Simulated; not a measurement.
## CuSiP: clamped-ion elastic tensor

Level of theory: DFT PBE, scalar-relativistic, plane waves, PAW. Cutoff 420 eV, 9×9×9 k-points (Γ-centred), fixed occupations. No spin polarisation.

Relaxed structure:
```yaml
crystal:
  lattice:
    - [1.74959, 1.01013, 5.56233]
    - [-1.74959, 1.01013, 5.56233]
    - [0.00000, -2.02025, 5.56233]
  atoms:
    - { symbol: Si, position: [0.72919, 0.72919, 0.72919] }
    - { symbol: Cu, position: [0.86496, 0.86496, 0.86496] }
    - { symbol: P, position: [0.99855, 0.99855, 0.99855] }
```

This structure is a trial: an element of a database structure was replaced and the cell relaxed, so another structure or a mixture of phases may lie lower.

Task: Give the clamped-ion elastic constants (GPa, Voigt order xx yy zz yz xz xy, on the axes of the cell above).

Result:
C11 = 135.1, C12 = 20.5, C13 = 27.6, C14 = 18.1, C22 = 135.1, C23 = 27.6, C24 = -18.1, C33 = 289.1, C44 = 42.5, C55 = 42.5, C56 = 18.1, C66 = 57.3 GPa; the others vanish.

Task: And the moduli of a polycrystal (Hill averages)?

Result: B = 74 GPa, G = 54 GPa, E = 130 GPa, ν = 0.21.

The PBE elastic-constant run behind this (3 atoms in its input) took 4.8 min of wall time on one thread (processor not recorded). The program was a development build.
